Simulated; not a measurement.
## Two states of Ba₂YReO₅

```
CELL_PARAMETERS angstrom
0.00068 4.16525 4.15808
4.15597 0.00773 4.15103
4.17408 4.17632 -0.01039
ATOMIC_POSITIONS crystal
Ba 0.23480 0.26703 0.21461
Ba 0.74341 0.79104 0.72591
Y 0.51317 0.48153 0.53454
O 0.77193 0.22942 0.25701
O 0.24821 0.77357 0.22541
O 0.20095 0.76292 0.83196
O 0.75135 0.28526 0.77237
O 0.74157 0.77848 0.24277
Re 0.99253 0.02650 0.97078
```

Single point with PBE. Cutoff 420 eV, PAW datasets, 4×4×4 (shifted by 0.5, 0.5, 0 steps) k mesh, fermi-dirac filling (width 0.1 eV).

State A: no moments (no spin polarisation). State B: Re9 up (collinear spin).

Task: Compare the two self-consistent states.

Result: State B is lower by 18.7 meV an atom at zero smearing; in free energy at this smearing B lies -12.3 meV an atom from A.

```csv
state,free energy (meV/atom),largest moment in a small sphere (μB),net moment (μB/cell),gap on mesh (eV),pressure (GPa),largest force (eV/Å)
A,12.3,0.00,0.00,metal,8.6,6.89
B,0.0,0.57,2.03,metal,9.4,7.57
```

Origin: a cell with a point defect, so it need not be a known compound. Caveats: the k mesh is coarse if the cell is a metal; atoms or cell far from equilibrium; correlation that this level lacks may open a gap in such a compound.

Timing: of two timed runs behind this (inputs of 9 atoms), the shorter took 10 s of wall time and the longer 61 s, on 2 threads (processor not recorded). The program was a development build.
